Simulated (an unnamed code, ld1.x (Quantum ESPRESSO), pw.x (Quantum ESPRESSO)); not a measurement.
## Mg: does the PAW potential hold in the solid?

| Item | Value |
| --- | --- |
| Element | magnesium |
| Generator | ld1.x (Quantum ESPRESSO) 7.5 |
| Type | PAW |
| Functional | LDA (PW92) |
| Relativity | scalar-relativistic |
| Frozen core | [He] 2s2 |
| Valence charge | 8 |
| Reference configuration | 2p6 3s2 3p0 |
| Partial waves | 3s (bound): rcut 2.76, rcutus 2.96 bohr; 3s channel at 4.55 Ry: rcut 2.76, rcutus 2.96 bohr; 2p (bound): rcut 1.52, rcutus 1.84 bohr; 3p (bound, empty): rcut 1.52, rcutus 1.84 bohr; 3d channel at 0.05 Ry: rcut 2.84, rcutus 3.42 bohr; 3d channel at 1.3 Ry: rcut 2.84, rcutus 3.42 bohr |
| Local potential | all-electron potential smoothed inside 1.98 bohr (lloc = -2) |
| Core correction | none |
| Augmentation charge | BESSEL, radius 1.52 bohr |

Atomic tests: cutoffs needed: 25 Ry and 35 Ry (the cutoffs (Ry, on a coarse ladder) from which the occupation-weighted sum of valence levels, in a spherical-Bessel basis at the reference potential, stays within 10 and 1 mRy of its value at 400 Ry); ghost test: no extra level below or beside the all-electron valence levels (s, p, d, f tested) (spherical-Bessel basis up to 400 Ry, 20 bohr box); configuration tests: 3 of 9 tests not solved or not reliable.

Crystal test: sc Mg in pw.x 7.5, no spin, 11³ k-points, Fermi–Dirac smearing 0.01 Ry, cutoffs 45/360 Ry. The reference is all-electron LAPW (unnamed code) with the same functional, mesh and smearing; V0 and B0 come from Birch–Murnaghan fits to the pressures at five volumes. Errors are pseudo minus all-electron; Δ is the rms difference of the E(V) curves that follow from these fits, minima aligned, over ±6 % about the mean V0. Mesh and smearing are coarse, so the numbers serve the comparison and aren't converged zero-temperature values; the lattice is a test structure that the element need not adopt.

All-electron: a0 = 2.960 Å (V0 = 25.94 Å³/atom), B0 = 25.1 GPa.

Q: How far does the potential miss the all-electron equation of state?

A: mean pressure error (GPa): -0.01; a0 (Å): 2.960; a0 error (%): -0.01; B0 error (%): +0.3; Δ (meV/atom): 0.1. The largest radius (3.42 bohr) exceeds half the bond length (2.80 bohr), so the spheres overlap, which is one possible source of error among others. Atomic configuration tests: 3 of 9 tests not solved or not reliable.

```tsv
V (Å³/atom)	P all-electron (GPa)	P pseudo (GPa)
24.787	1.25	1.24
25.440	0.51	0.50
26.092	-0.14	-0.15
26.744	-0.72	-0.73
27.397	-1.23	-1.25
```

Q: At the middle volume, how do free energy and pressure move when the wave cutoff is lowered (ecutrho held at 360 Ry)?

A:

| cutoff (Ry) | shift of F (meV/atom) | shift of P (GPa) |
| --- | --- | --- |
| 20 | +224.0 | -10.13 |
| 27 | +24.2 | -0.01 |
| 36 | +8.4 | -0.31 |

Input at the middle volume:

```
&control
  calculation='scf', prefix='x', pseudo_dir='./', outdir='./tmp', tstress=.true., disk_io='none'
/
&system
  ibrav=0, nat=1, ntyp=1, ecutwfc=45, ecutrho=360, nbnd=11,
  occupations='smearing', smearing='fd', degauss=0.01
/
&electrons
  conv_thr=1e-09, mixing_beta=0.4, electron_maxstep=70
/
ATOMIC_SPECIES
Mg 1.0 Mg.UPF
CELL_PARAMETERS angstrom
  2.96598618 0.00000000 0.00000000
  0.00000000 2.96598618 0.00000000
  0.00000000 0.00000000 2.96598618
ATOMIC_POSITIONS crystal
Mg 0.0000 0.0000 0.0000
K_POINTS automatic
11 11 11 0 0 0
```

```bash
pw.x < Mg.scf.in > Mg.scf.out
```

Lines of the output:

```
Message from routine setup:
     using ibrav=0 with symmetry is DISCOURAGED, use correct ibrav instead
     lattice parameter (alat)  =       5.6049  a.u.
     unit-cell volume          =     176.0775 (a.u.)^3
     number of electrons       =         8.00
     number of Kohn-Sham states=           11
     kinetic-energy cutoff     =      45.0000  Ry
     charge density cutoff     =     360.0000  Ry
     scf convergence threshold =      1.0E-09
     Exchange-correlation= SLA  PW   NOGX NOGC
     number of k points=    56  Fermi-Dirac smearing, width (Ry)=  0.0100
     iteration #  1     ecut=    45.00 Ry     beta= 0.40
     total energy              =     -93.76526365 Ry
     estimated scf accuracy    <       0.00386585 Ry
     iteration #  2     ecut=    45.00 Ry     beta= 0.40
     total energy              =     -93.76560652 Ry
     estimated scf accuracy    <       0.00132952 Ry
     iteration #  3     ecut=    45.00 Ry     beta= 0.40
     total energy              =     -93.76564777 Ry
     estimated scf accuracy    <       0.00000248 Ry
     iteration #  4     ecut=    45.00 Ry     beta= 0.40
     total energy              =     -93.76565506 Ry
     estimated scf accuracy    <       0.00000007 Ry
     iteration #  5     ecut=    45.00 Ry     beta= 0.40
     total energy              =     -93.76565508 Ry
     estimated scf accuracy    <       0.00000002 Ry
     iteration #  6     ecut=    45.00 Ry     beta= 0.40
     the Fermi energy is     4.3395 ev
!    total energy              =     -93.76565508 Ry
     estimated scf accuracy    <          8.6E-10 Ry
     smearing contrib. (-TS)   =      -0.00183162 Ry
     The total energy is F=E-TS. E is the sum of the following terms:
     one-electron contribution =     -61.36168642 Ry
     hartree contribution      =      19.43909212 Ry
     xc contribution           =      -9.45147492 Ry
     ewald contribution        =     -32.39789967 Ry
     one-center paw contrib.   =      -9.99185457 Ry
     convergence has been achieved in   6 iterations
          total   stress  (Ry/bohr**3)                   (kbar)     P=       -1.52
     Message from routine punch:
     Nothing written, as per user request (disk_io='none')
```

The run at the middle volume (56 k-points, 6 iterations) took about 7.1 s on one core of a shared host (Neoverse-V1, 32 threads, 247 GiB, load 16).
